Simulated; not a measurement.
MgO built on the wurtzite prototype at its r2SCAN geometry, run in a plane-wave code at 4 levels of theory. Note: simulated data, non-magnetic, for a generated structure that need not be the stable one.

The LDA input:
```yaml
crystal:
  lattice:
    - [3.2882171868, 1.0e-10, 0.0]
    - [-1.6441085934, 2.8476796169, 0.0]
    - [0.0, 0.0, 5.0343664111]
  atoms:
    - { symbol: Mg, position: [0.3333333333, 0.6666666667, -0.0098385153] }
    - { symbol: Mg, position: [0.6666666667, 0.3333333333, 0.4901614847] }
    - { symbol: O, position: [0.3333333333, 0.6666666667, 0.3848385153] }
    - { symbol: O, position: [0.6666666667, 0.3333333333, 0.8848385153] }
kpoints:
  mp_grid: { grid: [12, 12, 6] }
  band_path:
    path:
      - [0.0, 0.0, 0.0]
      - [0.5, 0.0, 0.0]
      - [0.3333333333, 0.3333333333, 0.0]
      - [0.0, 0.0, 0.5]
      - [0.5, 0.0, 0.5]
      - [0.3333333333, 0.3333333333, 0.5]
    npoints: 1
hamiltonian:
  xc: lda
scf:
  occupations: { method: fixed }
  n_extra_bands: 5
output:
  forces: true
  stress: true
  eigenvalues: true
```

Main results, then, where recorded, the levels near the gap in eV from the Fermi energy (columns number the bands from 0), one row a point of the path (Γ, M, K, A, L, H):
```
Crystal: 4 atoms, lattice volume = 47.141 Å³
Symmetry: 12 space group operations
Space group: P63mc (ITA 186)
```
```
Basis set: ecut = 420 eV, 929 PW (Γ)
Bands: 21, of which v1, the nominal top of the filled ones, is band 16 counted from 1 (15 counted from 0)
k-points: 76 of 864 (time reversal used)
Free energy (F): -4919.555838 eV
Fermi energy:    4.633793 eV
--- Forces (eV/Å), atoms counted from 1 ---
  atom   1  Mg      0.00000      0.00000      0.01060
  atom   2  Mg      0.00000      0.00000      0.01060
  atom   3  O       0.00000      0.00000    -0.01061
  atom   4  O       0.00000      0.00000    -0.01061
--- Stress (GPa, compression-positive) ---
       -3.779373       0.000000       0.000000
        0.000000      -3.779373       0.000000
        0.000000       0.000000      -3.623644
  P = ⅓ Tr σ = -3.7275 GPa (-37.275 kbar)
```
```tsv
band_12	band_13	band_14	band_15	band_16	band_17	band_18
-0.682	-0.368	-0.368	0.000	3.435	8.376	10.125
-1.730	-1.220	-0.804	-0.464	7.700	7.899	9.115
-1.932	-1.291	-1.182	-1.182	8.166	8.228	10.019
-0.528	-0.528	-0.528	-0.528	5.906	5.906	12.940
-0.865	-0.865	-0.702	-0.702	7.250	7.250	10.672
-2.093	-2.093	-0.368	-0.368	8.364	8.364	9.778
```

With LDA the gap is 3.44 eV and direct, at Γ.

r2SCAN. Against the first input these blocks differ (the band path and keys that only write files left aside):
```yaml
hamiltonian:
  xc: r2scan
```

```
Basis set: ecut = 500 eV, 1153 PW (Γ)
Bands: 21, of which v1, the nominal top of the filled ones, is band 16 counted from 1 (15 counted from 0)
k-points: 76 of 864 (time reversal used)
Free energy (F): -4996.213796 eV
Fermi energy:    4.588877 eV
--- Forces (eV/Å), atoms counted from 1 ---
  atom   1  Mg      0.00000      0.00000    -0.00213
  atom   2  Mg      0.00000      0.00000    -0.00213
  atom   3  O       0.00000      0.00000      0.00196
  atom   4  O       0.00000      0.00000      0.00196
--- Stress (GPa, compression-positive) ---
        0.017258       0.000000       0.000000
        0.000000       0.017258       0.000000
        0.000000       0.000000       0.017202
  P = ⅓ Tr σ = 0.0172 GPa (0.172 kbar)
```
```tsv
band_12	band_13	band_14	band_15	band_16	band_17	band_18
-0.683	-0.374	-0.374	0.000	4.223	9.462	11.174
-1.697	-1.213	-0.779	-0.464	8.599	8.852	10.151
-1.868	-1.285	-1.155	-1.155	9.078	9.129	11.152
-0.532	-0.532	-0.532	-0.532	6.730	6.730	14.210
-0.860	-0.860	-0.694	-0.694	8.167	8.167	11.817
-2.056	-2.056	-0.365	-0.365	9.270	9.270	10.868
```

With r2SCAN the gap is 4.22 eV and direct, at Γ. The mean stress is close to zero (0.02 GPa).

Q: Another run on the same cell gave
```
Basis set: ecut = 500 eV, 1153 PW (Γ)
Bands: 21, of which v1, the nominal top of the filled ones, is band 16 counted from 1 (15 counted from 0)
k-points: 21 of 144 (time reversal used)
hybrid outer 1: dexx = +2.495e-4 eV, tail = 1.25e-6 eV
hybrid outer 2: dexx = +1.695e-9 eV, tail = 6.45e-9 eV, Δε = 3.10e-4 eV, ΔF = 8.61e-5 eV/Å
Free energy (F): -4995.733727 eV
Fermi energy:    3.995791 eV
--- Forces (eV/Å), atoms counted from 1 ---
  atom   1  Mg      0.00000      0.00000      0.00283
  atom   2  Mg      0.00000      0.00000      0.00283
  atom   3  O       0.00000      0.00000    -0.00295
  atom   4  O       0.00000      0.00000    -0.00295
--- Stress (GPa, compression-positive) ---
       -0.950284       0.000000       0.000000
        0.000000      -0.950284       0.000000
        0.000000       0.000000      -0.880350
  P = ⅓ Tr σ = -0.9270 GPa (-9.270 kbar)
```
```tsv
band_12	band_13	band_14	band_15	band_16	band_17	band_18
-0.712	-0.384	-0.384	0.000	5.043	10.360	12.135
-1.756	-1.260	-0.807	-0.485	9.482	9.728	11.053
-1.927	-1.331	-1.198	-1.198	9.925	10.031	12.099
-0.552	-0.552	-0.552	-0.552	7.599	7.599	15.149
-0.894	-0.894	-0.722	-0.722	9.032	9.032	12.780
-2.121	-2.121	-0.384	-0.384	10.159	10.159	11.787
```
Which level of theory and mesh gave it?

A: It is r2SCANh, judged by the exchange loop and the size of the gap (a near hybrid could fit too), on 6×6×4; the blocks that differ from the first input, but for the band path:
```yaml
kpoints:
  mp_grid: { grid: [6, 6, 4] }
hamiltonian:
  xc: r2scanh
```
The r2SCANh gap is direct at Γ: 5.04 eV. The mean pressure is -0.9 GPa (compression positive), so r2SCANh would shrink the cell's volume. (The program warns that its thresholds are loose for a hybrid's stress.)

HSE06. Against the first input these blocks differ (the band path and keys that only write files left aside):
```yaml
kpoints:
  mp_grid: { grid: [6, 6, 4] }
hamiltonian:
  xc: hse06
```

```
Basis set: ecut = 420 eV, 929 PW (Γ)
Bands: 21, of which v1, the nominal top of the filled ones, is band 16 counted from 1 (15 counted from 0)
k-points: 21 of 144 (time reversal used)
Exchange kernel: α = 0.2500, screened, ω = 0.2079 Å⁻¹, Wigner–Seitz truncation, v(0) = 1044.6864 eV·Å³, q-mesh 6×6×4
hybrid outer 1: dexx = +7.704e-3 eV, tail = 6.92e-5 eV
hybrid outer 2: dexx = +2.569e-7 eV, tail = 2.52e-8 eV, Δε = 1.92e-3 eV, ΔF = 6.53e-4 eV/Å
Free energy (F): -4988.321708 eV
Fermi energy:    3.793317 eV
--- Forces (eV/Å), atoms counted from 1 ---
  atom   1  Mg      0.00000      0.00000      0.00392
  atom   2  Mg      0.00000      0.00000      0.00392
  atom   3  O       0.00000      0.00000    -0.00397
  atom   4  O       0.00000      0.00000    -0.00397
--- Stress (GPa, compression-positive) ---
       -0.044360       0.000000       0.000000
        0.000000      -0.044360       0.000000
        0.000000       0.000000       0.092805
  P = ⅓ Tr σ = 0.0014 GPa (0.014 kbar)
```
```tsv
band_12	band_13	band_14	band_15	band_16	band_17	band_18
-0.737	-0.392	-0.392	0.000	5.158	10.401	12.292
-1.820	-1.304	-0.837	-0.503	9.618	9.838	11.130
-2.005	-1.370	-1.245	-1.245	10.047	10.187	12.167
-0.568	-0.568	-0.568	-0.568	7.729	7.729	15.166
-0.926	-0.926	-0.744	-0.744	9.144	9.144	12.872
-2.179	-2.179	-0.401	-0.401	10.306	10.306	11.851
```

With HSE06 the gap is 5.16 eV and direct, at Γ. The mean stress, 0.0 GPa, is small, and the program warns that its thresholds are loose for a hybrid's stress.

Small level splittings and stresses of the hybrids carry the error of their coarser meshes.

Totals of different functionals can't be compared.

The meshes of the hybrids are coarse, so their gaps aren't converged to the digits shown.

Cost: 7 timed runs behind this (inputs of 4 atoms) took 6.8 to 95 s of wall time each (median 42 s), on 2 threads of Arm Neoverse N1. Of these: LDA single point, 6.8 s; r2SCAN single point, 17 s; r2SCAN relaxation, 48 s; HSE06 single point, 67 s; r2SCANh single point, 95 s. Launch command: `dft run input.yaml --threads 2 --pin off --max-ram 2211MiB --backend cpu --events-out ev --progress --plain --runs-dir out`. This isn't a like-for-like benchmark. The hosts were shared with other jobs. The program was a development build.
